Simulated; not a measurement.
An input:

```yaml
crystal:
  lattice:
    - [3.7727416415, 0.0, 0.0]
    - [-1.8863708208, 3.2672901035, 0.0]
    - [0.0, 0.0, 12.9580203366]
  atoms:
    - { symbol: Nd, position: [0.0, 1.0, 0.0], spin: 3.736 }
    - { symbol: Nd, position: [0.0, 0.0, 0.5], spin: 3.736 }
    - { symbol: Nd, position: [0.3333333333, 0.6666666667, 0.75], spin: -3.727 }
    - { symbol: Nd, position: [0.6666666667, 0.3333333333, 0.25], spin: -3.727 }
hamiltonian:
  xc: rpbe
  pseudopotentials:
    kind: paw
    paw:
      Nd: "pseudopotentials/Nd.paw"
basis:
  ecutwfc: 420
  fft_grid_basis: typed
kpoints:
  mp_grid: { grid: [13, 13, 4], shift: [0, 0, 0] }
magnetization:
  spin_polarized: true
scf:
  occupations: { method: fermi_dirac, width: 0.05 }
output:
  stress: true
```

and its output:

```
band count auto-derived: 59 (N_el = 56.0; filled up to band 28; 43 by the electrons, moments and atoms)
Engine: dft, x86_64-unknown-linux-gnu
Pseudopotentials: kind: paw
Pseudopotential: Nd, paw, valence charge 14, recommended cutoff 420 eV (normal) 
Functional definition: RPBE
  parameter kappa = 0.804
  parameter beta = 0.06672455060314922
  exchange = rpbe_x(kappa = kappa, mu = beta*pi^2/3)
  correlation = pbe_c(beta = beta)
Crystal: 4 atoms, lattice volume = 159.729 Å³
Basis set: ecut = 420 eV, 3139 PW (Γ)
Bands: 59, of which v1, the nominal top of the filled ones, is band 28 counted from 1 (27 counted from 0)
Symmetry: 24 space group operations
Space group: P63/mmc (ITA 194), of the structure as read, at distance tolerance 5.4e-5 Å
Magnetic group: BNS 194.263 (UNI 1493), of the structure as read, at distance tolerance 5.4e-5 Å
k-points: 63 of 676
Non-local potential: Nd, projectors of the file, l = 0: 3, l = 1: 2, l = 2: 2, l = 3: 3
PAW form: soft (Blöchl's): semilocal exchange-correlation on the pseudo side does not see the compensation charge
PAW frozen core: Nd, regenerated for the run's functional, and the local potential with it (the file was generated under x = pbe(κ = 0.804, μ = 0.2195149727645171), c = pbe(β = 0.06672455060314922))
PAW one-centre angular grid: Nd, 590 points (default); XC on 64 Gauss nodes
Initial density: superposition of atomic densities (chi_scale 0.1, normalization cell)
Starting moments: Σ|m| = 14.926 μB on 4 of 4 sites
Initial wavefunctions: pseudopotential atomic-orbital guess
Functional: x = rpbe, c = pbe(β = 0.06672455060314922)
iter 1 solved again at ethr=8.18e-5 eV; its pass at ethr=3.10e-3 eV (dr2=4.58e-2 eV) is discarded
SCF iter   1: F=—  HF=-29358.719876 eV  |F-HF|=—  |Δ(HF+E_count)|=         —  Δρ=5.05e-2 (↑5.04e-2 ↓5.05e-2)  dr2=4.58e-2  dr2_m=3.71e0  M=-0.030 μB ∫|m|=14.687 μB  β_m=0.30  ethr=8.18e-5  ⟨swp⟩=3.4  Hψ=35657  notcnv=0
Mixer restart at iter 1: flushing history
spin=Collinear: Kerker preconditioning applied to the charge; magnetization (m = ρ↑ − ρ↓) channel mixes plain (no charge-response kernel on spin).
SCF iter   2: F=—  HF=-29360.479159 eV  |F-HF|=—  |Δ(HF+E_count)|=         —  Δρ=3.73e-2 (↑3.71e-2 ↓3.73e-2)  dr2=6.18e-2  dr2_m=1.98e0  M=-0.034 μB ∫|m|=14.850 μB  β_m=0.30  ethr=8.18e-5  ⟨swp⟩=2.0  Hψ=14873  notcnv=0
...
Free energy (F): -29364.344624 eV
Harris-Foulkes:  -29364.344624 eV  (|F-HF|=4.47e-10)
Internal energy: -29364.209633 eV  (E = F + TS)
E sigma→0 (E₀):  -29364.277128 eV
Entropy (-TS):   -0.134991 eV (-33.748 meV/atom)
Fermi energy:    10.164213 eV
--- Per-component energies (eV) ---
  E_band       = -167.987184
  E_kinetic    = 1411.751494
  E_local      = -3426.223466  (includes V_loc(G=0)·N_el)
  E_nonlocal   = 228.724377
  E_hartree    = 1346.053947
  E_xc         = -883.900200
  E_vxc        = -949.034613  (∫ρ·V_xc dr)
  E_paw        = -23272.206573  (= ΣΔE_a)
  E_vpaw       = -125.314509  (= ΣTr[D̂ρ^β])
  E_aug_tail   = 0.000000  (compensation charges beyond the density's cutoff)
  E_ewald      = -4768.004507
  E_core_change = -0.404705  (= ΣΔE_core)
  E_smearing   = -0.134991  (= −TS)
  E_closure    = 0.000000  (closes the sum)
  Σ components = -29364.344624   (vs F -29364.344624, Δ=0.00e0)
--- Stress (GPa, compression-positive) ---
        0.236341      -0.107012       0.000000
       -0.107012       0.359907       0.000000
        0.000000       0.000000      -0.363368
  P = ⅓ Tr σ = 0.0776 GPa (0.776 kbar)
--- Band table (eV; the first three rows and the last of 294) ---
  k-point 0 ↑: bands = ["-27.2224", "-27.2219", "-25.5400", "-25.5392", "-8.6207", "-8.5491", "-8.1568", "-8.1559", "-8.1517", "-8.1507", "-7.2076", "-7.1085", "-6.8593", "-6.8578", "-6.8136", "-6.8122", "6.5033", "7.3790", "8.1732", "8.7384", "9.8064", "9.8111", "9.8287", "9.8440", "9.9074", "9.9892", "10.1287", "10.1288", "10.7675", "10.7886", "10.8037", "10.8182", "10.8408", "10.8539", "10.8827", "11.3948", "11.5642", "11.7324", "11.7532", "11.7675", "11.7883", "11.8194", "12.2856", "12.3263", "12.3276", "12.3474", "12.3989", "12.4276", "12.4394", "12.4743", "12.6068", "12.7310", "12.8439", "12.8618", "12.8983", "12.9078", "12.9511", "12.9765", "13.2015"]
  k-point 1 ↑: bands = ["-27.2223", "-27.2220", "-25.5399", "-25.5394", "-8.6108", "-8.5602", "-8.1567", "-8.1560", "-8.1515", "-8.1509", "-7.1925", "-7.1225", "-6.8590", "-6.8580", "-6.8134", "-6.8124", "6.5894", "7.1658", "8.3525", "8.7062", "9.8071", "9.8104", "9.8318", "9.8423", "9.9192", "9.9785", "10.1287", "10.1288", "10.7666", "10.7738", "10.8055", "10.8145", "10.8425", "10.8517", "10.9640", "11.4280", "11.4530", "11.7036", "11.7590", "11.7773", "11.7827", "11.8143", "12.2796", "12.2938", "12.3410", "12.3772", "12.4115", "12.4306", "12.4521", "12.4831", "12.6096", "12.7163", "12.7422", "12.8217", "12.9206", "12.9259", "12.9593", "12.9729", "13.2054"]
  k-point 2 ↑: bands = ["-27.2222", "-27.2222", "-25.5396", "-25.5396", "-8.5861", "-8.5861", "-8.1564", "-8.1564", "-8.1512", "-8.1512", "-7.1569", "-7.1569", "-6.8585", "-6.8585", "-6.8129", "-6.8129", "6.8313", "6.8313", "8.5857", "8.5857", "9.8087", "9.8087", "9.8378", "9.8378", "9.9496", "9.9496", "10.1287", "10.1287", "10.7661", "10.7661", "10.8098", "10.8098", "10.8469", "10.8469", "11.1688", "11.1688", "11.5871", "11.5871", "11.7715", "11.7715", "11.7982", "11.7982", "12.2773", "12.2773", "12.3661", "12.3661", "12.4300", "12.4300", "12.4882", "12.4882", "12.6460", "12.6460", "12.7260", "12.7260", "12.9453", "12.9453", "12.9595", "12.9595", "13.2192"]
  k-point 146 ↓: bands = ["-27.1318", "-27.1318", "-25.4900", "-25.4900", "-8.8366", "-8.8366", "-8.3702", "-8.3702", "-8.3272", "-8.3272", "-7.4616", "-7.4616", "-7.1941", "-7.1941", "-6.9818", "-6.9818", "8.8729", "8.8729", "9.1556", "9.1556", "9.8513", "9.8513", "9.9523", "9.9523", "9.9858", "9.9858", "10.1083", "10.1083", "10.1415", "10.1415", "10.7046", "10.7046", "10.7214", "10.7214", "10.8784", "10.8784", "11.0450", "11.0450", "11.7305", "11.7305", "11.9935", "11.9935", "12.1759", "12.1759", "12.3073", "12.3073", "12.5625", "12.5625", "12.6811", "12.6811", "12.8564", "12.8564", "12.9993", "12.9993", "13.0046", "13.0046", "13.1034", "13.1034", "14.8115"]
Error: SIGTERM received: cancelled ahead of the end of the searches for a lower state and the checks behind the self-consistent cycle: the result that stood is reported, with what was made of it, and may lie above the state on which the run would have ended. A resume of goes on from the state saved last, or from a result that was left at `state.next`, and makes the searches and checks that nothing else bars: give the resume the same folder of runs
Name the folder of runs with --runs-dir
```

The calculation hadn't finished when its time ran out.

The f occupation was not exhaustively searched.

The RPBE equation of state behind this (4 atoms in its input) was stopped at its time limit after 11 min of wall time on 4 threads (processor not recorded). The program was a development build.
